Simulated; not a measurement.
Level of theory: DFT PBE, scalar-relativistic, plane waves, PAW. Plane waves to 420 eV, an 8×8×4 mesh through Γ for the 8-atom cell and 0.02 eV Gaussian smearing; no spin polarisation.

Formation energies are uncorrected and count from the elements' standard states at the same level.

Question: Propose a candidate for a monoclinic narrow-gap semiconductor that holds Te and 2 more elements, with a gap near 0.3 eV, a formation energy near −0.13 eV/atom and about 30 Å³ per atom, in a cell of 8 atoms.

Answer: SnGe3Te4, space group Pm (No. 6). Around Sn lie 6 Te at 3.04–3.33 Å; Ge on its first site has 3 Te at 2.86–2.87 Å, 1 Te at 3.18 Å and 2 Te at 3.38 Å; Ge on its second site is surrounded by 3 Te at 2.86–2.87 Å and 3 Te at 3.30–3.38 Å; Te on its first site has 3 Ge at 2.87 Å, 1 Sn at 3.33 Å and 2 Ge at 3.38 Å; 4 more sites not described.

```cif
data_structure
_symmetry_space_group_name_H-M 'Pm'
_symmetry_Int_Tables_number 6
_cell_length_a 4.4882
_cell_length_b 4.2968
_cell_length_c 12.3992
_cell_angle_alpha 90.000
_cell_angle_beta 92.714
_cell_angle_gamma 90.000
_cell_volume 238.85
loop_
_atom_site_label
_atom_site_type_symbol
_atom_site_symmetry_multiplicity
_atom_site_Wyckoff_symbol
_atom_site_fract_x
_atom_site_fract_y
_atom_site_fract_z
_atom_site_occupancy
Sn1 Sn 1 a 0.00370 0.00000 0.49462 1
Ge1 Ge 1 a 0.03931 0.00000 0.99423 1
Ge2 Ge 1 b 0.55096 0.50000 0.74454 1
Ge3 Ge 1 b 0.53283 0.50000 0.23556 1
Te1 Te 1 a 0.97478 0.00000 0.76285 1
Te2 Te 1 b 0.48347 0.50000 0.51375 1
Te3 Te 1 a 0.95325 0.00000 0.24763 1
Te4 Te 1 b 0.46170 0.50000 0.00680 1
```

- Volume per atom: 29.86 Å³
- Density: 5.89 g/cm³
- Energy over the elements: −0.128 eV/atom
- Gap on the 8×8×4 mesh of the 8-atom cell: 0.33 eV

The structure comes from a generated guess, relaxed at this level; another structure or a mixture of phases may lie lower. The answer needn't be unique; the calculation gave this one.

These runs have no spin–orbit coupling, which can matter for Te. Kohn–Sham gaps at this level usually fall short of measured ones. The missing spin–orbit coupling can work the other way here. The reference form of Te is held partly by dispersion forces, which this level lacks. Small gaps are read on the mesh alone, and bands can cross between its points. This cell was reached by moving the atoms of another relaxed cell at random and relaxing again, last within the group found; it had no such test of its own.

Wall time of the runs with 8 atoms in the input, where recorded: PBE single point, 6.3 s; PBE cell relaxation, 2.9 min. They ran on 4 threads of Arm Neoverse V1. Launch command: `dft run input.yaml --threads 4 --pin off --max-ram 8192MiB --backend cpu --events-out ev --progress --plain --runs-dir out`. The times give a sense of scale, and aren't a controlled comparison. The hosts were shared with other jobs. The program was a development build.
